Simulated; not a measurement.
The calculation used an electronic-structure code, DFT PBE, scalar-relativistic, plane waves, PAW. All cells share a 420 eV cutoff and Γ-centred k meshes spaced at most about 0.3 Å⁻¹ (about 0.25 or finer for metals, 2π included). No spin polarisation.

Temperature and zero-point effects are left out.

Two forms of Ti2As2S were relaxed alike.

A.

```
CELL_PARAMETERS angstrom
3.39934 0.00000 0.00000
-1.69967 2.94391 0.00000
0.00000 0.00000 9.37373
ATOMIC_POSITIONS crystal
Ti 0.33333 0.66667 0.84723
Ti 0.66667 0.33333 0.15277
As 0.33333 0.66667 0.33839
As 0.66667 0.33333 0.66161
S 0.00000 0.00000 0.00000
```

B.

```
CELL_PARAMETERS angstrom
3.55072 0.00000 0.00000
-1.77536 3.07501 0.00000
0.00000 0.00000 8.35929
ATOMIC_POSITIONS crystal
Ti 0.33333 0.66667 0.83097
Ti 0.66667 0.33333 0.16903
As 0.00000 0.00000 0.35555
As 0.00000 0.00000 0.64445
S 0.00000 0.00000 0.00000
```

Task: Which would you expect to be lower, and how large is the difference?

Result: B is lower, by 67 meV/atom. A has space group P-3m1 (No. 164), 18.8 Å³/atom and no gap on its mesh; B has space group P-3m1 (No. 164), 18.3 Å³/atom and no gap. B holds As–As pairs (shortest 2.42 Å); in A the shortest As–As distance is 3.40 Å. In A, around Ti lie 3 S at 2.43 Å and 3 As at 2.62 Å; As is surrounded by 3 Ti at 2.62 Å; around S lie 6 Ti at 2.43 Å. In B, Ti is surrounded by 3 S at 2.49 Å and 3 As at 2.58 Å; As is surrounded by 1 As at 2.42 Å, 3 Ti at 2.58 Å and 1 S at 2.97 Å; around S lie 6 Ti at 2.49 Å and 2 As at 2.97 Å. Both come from invented guesses.

No dispersion correction is applied, so the spacing and binding between layers, chains or molecules are poorly described (P-3m1 at 18.8 Å³/atom), and this can change margins and order among such cells. Cells relaxed within their symmetry can be saddle points.
